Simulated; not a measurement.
The calculation used an electronic-structure code, DFT PBE, scalar-relativistic, plane waves, PAW. Settings: cutoff 420 eV, Γ-centred meshes spaced at most about 0.3 Å⁻¹, and about 0.25 Å⁻¹ or finer for metals (2π included), Gaussian smearing. No spin polarisation.

These are static total energies at zero pressure.

Compare these two cells of Sc₂GeTe₅, each relaxed at this level.

A.

```
CELL_PARAMETERS angstrom
4.03120 0.00000 0.00000
-2.01560 3.49112 0.00000
0.00000 0.00000 18.35263
ATOMIC_POSITIONS crystal
Sc 0.66667 0.33333 0.10578
Sc 0.33333 0.66667 0.89422
Ge 0.00000 0.00000 0.50000
Te 0.66667 0.33333 0.40827
Te 0.33333 0.66667 0.59173
Te 0.33333 0.66667 0.19319
Te 0.66667 0.33333 0.80681
Te 0.00000 0.00000 0.00000
```

B.

```
CELL_PARAMETERS angstrom
8.04101 0.00000 0.00000
0.00000 12.67143 0.00000
0.00000 0.00000 4.26406
ATOMIC_POSITIONS crystal
Sc 0.42840 0.16765 0.50000
Sc 0.57159 0.83235 0.50000
Sc 0.07160 0.66765 0.50000
Sc 0.92841 0.33235 0.50000
Ge 0.50000 0.50000 0.00000
Ge 0.00000 0.00000 0.00000
Te 0.36070 0.71174 0.00000
Te 0.63930 0.28826 0.00000
Te 0.72058 0.54431 0.50000
Te 0.27942 0.45569 0.50000
Te 0.50000 0.00000 0.00000
Te 0.13930 0.21174 0.00000
Te 0.86070 0.78826 0.00000
Te 0.77942 0.04431 0.50000
Te 0.22058 0.95569 0.50000
Te 0.00000 0.50000 0.00000
```

Problem. Which is lower in energy, and by how much?

Solution. A is lower, by 95 meV/atom. A has space group P-3m1 (No. 164), 32.3 Å³/atom and no gap on its mesh; B has space group Pbam (No. 55), 27.2 Å³/atom and no gap. Counting Te atoms around Ge and Sc (those within 1.25 times the shortest such distance or 1.15 times the sum of covalent radii, 1.27 where that leaves under three), A has Sc 6, Ge 6 and B has Sc 8, Ge 6. In A, Sc has 3 Te at 2.83 Å and 3 Te at 3.03 Å; around Ge lie 6 Te at 2.87 Å; Te on a site of symmetry 3m has 3 Ge at 2.87 Å; 2 more sites not described. In B, Sc is surrounded by 8 Te at 3.06–3.23 Å; around Ge lie 6 Te at 2.83–2.91 Å; around Te on a site of symmetry m lie 1 Ge at 2.91 Å and 4 Sc at 3.12–3.20 Å; 2 more sites not described. Both come from invented guesses.

No dispersion correction is applied, so the spacing and binding between layers, chains or molecules are poorly described (P-3m1), and this can change margins and order among such cells. These runs have no spin–orbit coupling, which can matter for Te. Cells relaxed within their symmetry can be saddle points.
